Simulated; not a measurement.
Input

```yaml
crystal:
  lattice:
    - [2.6824252508, 0.0, 0.0]
    - [0.0, 2.6824252508, 0.0]
    - [0.0, 0.0, 2.6824252508]
  atoms:
    - { symbol: Al, position: [0.0, 0.0, 0.0] }
hamiltonian:
  xc: lda
  pseudopotentials:
    kind: paw
    paw:
      Al: "pseudopotentials/Al.paw"
basis:
  ecutwfc: 420
  fft_grid_basis: typed
kpoints:
  mp_grid: { grid: [19, 19, 19], shift: [0, 0, 0] }
magnetization:
  spin_polarized: false
scf:
  occupations: { method: fermi_dirac, width: 0.1 }
```

and its output:

```
Warning: the record states the generating functional pbe (its physics header spells it `PBE`), which answers neither for hamiltonian.xc's functional nor for the lda family's — results may be inconsistent (PPs are generated against a specific XC)
Engine: dft, aarch64-unknown-linux-gnu
Pseudopotentials: kind: paw
Pseudopotential: Al, paw, valence charge 3, recommended cutoff 420 eV (normal) 
Functional definition: SPW92
  exchange = slater_x
  correlation = pw_c
Crystal: 1 atoms, lattice volume = 19.301 Å³
Basis set: ecut = 420 eV, 389 PW (Γ)
Bands: 6, of which v1, the nominal top of the filled ones, is band 2 counted from 1 (1 counted from 0)
Symmetry: 48 space group operations
Space group: Pm-3m (ITA 221), of the structure as read, at distance tolerance 2.7e-5 Å
k-points: 220 of 6859
Non-local potential: Al, projectors of the file, l = 0: 2, l = 1: 2, l = 2: 1
PAW form: soft (Blöchl's): semilocal exchange-correlation on the pseudo side does not see the compensation charge
PAW frozen core: Al, regenerated for the run's functional, and the local potential with it (the file was generated under x = pbe(κ = 0.804, μ = 0.2195149727645171), c = pbe(β = 0.06672455060314922))
PAW one-centre angular grid: Al, 110 points (default); XC on 64 Gauss nodes
Initial density: superposition of atomic densities (neutral atoms: chi_scale 0, normalization atom), corrected by the library's trained network
Initial wavefunctions: pseudopotential atomic-orbital guess
Functional: x = slater, c = lda
SCF iter   1: F=—  HF=-512.497509 eV  |F-HF|=—  |Δ(HF+E_count)|=         —  Δρ=1.77e-3  dr2=4.06e-4  ethr=1.77e-3  ⟨swp⟩=4.9  Hψ=12056  notcnv=0
SCF iter   2: F=—  HF=-512.497517 eV  |F-HF|=—  |Δ(HF+E_count)|=   8.10e-6  Δρ=8.59e-4  dr2=8.81e-5  ethr=1.35e-5  ⟨swp⟩=1.1  Hψ=3121  notcnv=0
SCF iter   3: F=—  HF=-512.497541 eV  |F-HF|=—  |Δ(HF+E_count)|=   2.34e-5  Δρ=5.30e-5  dr2=3.22e-7  ethr=2.94e-6  ⟨swp⟩=1.4  Hψ=1452  notcnv=0
iter 4 did not close the SCF: its close was put off for the readings that it lacked (scf_convergence_deferred on its scf_iter line)
SCF iter   4: F=-512.497541 eV  HF=-512.497541 eV  |F-HF|=9.90e-10  |Δ(HF+E_count)|=   1.89e-7  Δρ=2.51e-6  dr2=1.54e-9  ethr=1.07e-8  ⟨swp⟩=1.8  Hψ=1587  notcnv=0
iter 5 did not close the SCF: its close was put off for the readings that it lacked (scf_convergence_deferred on its scf_iter line)
SCF iter   5: F=-512.497541 eV  HF=-512.497541 eV  |F-HF|=4.77e-12  |Δ(HF+E_count)|=  8.94e-10  Δρ=2.33e-7  dr2=4.96e-12  ethr=5.12e-11  ⟨swp⟩=2.2  Hψ=1692  notcnv=0
SCF iter   6: F=-512.497541 eV  HF=-512.497541 eV  |F-HF|=1.14e-13  |Δ(HF+E_count)|=  5.68e-12  Δρ=1.70e-8  dr2=7.06e-14  ethr=1.00e-12  ⟨swp⟩=1.0  Hψ=3316  notcnv=0
SCF 1 converged in 6 iterations: F = -512.497541 eV  dr2 = 7.06e-14
SCF converged after 6 iterations
Free energy (F): -512.497541 eV
Harris-Foulkes:  -512.497541 eV  (|F-HF|=1.14e-13)
Internal energy: -512.480888 eV  (E = F + TS)
E sigma→0 (E₀):  -512.489215 eV
Entropy (-TS):   -0.016652 eV (-16.652 meV/atom)
Fermi energy:    5.777548 eV
--- Per-component energies (eV) ---
  E_band       = 5.990392
  E_kinetic    = 21.516818
  E_local      = 4.385205  (includes V_loc(G=0)·N_el)
  E_nonlocal   = 11.612567
  E_hartree    = 0.423805
  E_xc         = -38.591579
  E_vxc        = -28.292903  (∫ρ·V_xc dr)
  E_paw        = -443.343819  (= ΣΔE_a)
  E_vpaw       = -4.078901  (= ΣTr[D̂ρ^β])
  E_aug_tail   = -0.000004  (compensation charges beyond the density's cutoff)
  E_ewald      = -68.539599
  E_core_change = 0.055717  (= ΣΔE_core)
  E_smearing   = -0.016652  (= −TS)
  E_closure    = 0.000000  (closes the sum)
  Σ components = -512.497541   (vs F -512.497541, Δ=0.00e0)
```

The run behind this took 0.7 s of wall time on 2 threads of Arm Neoverse V2. The host was shared, and the program was a development build.
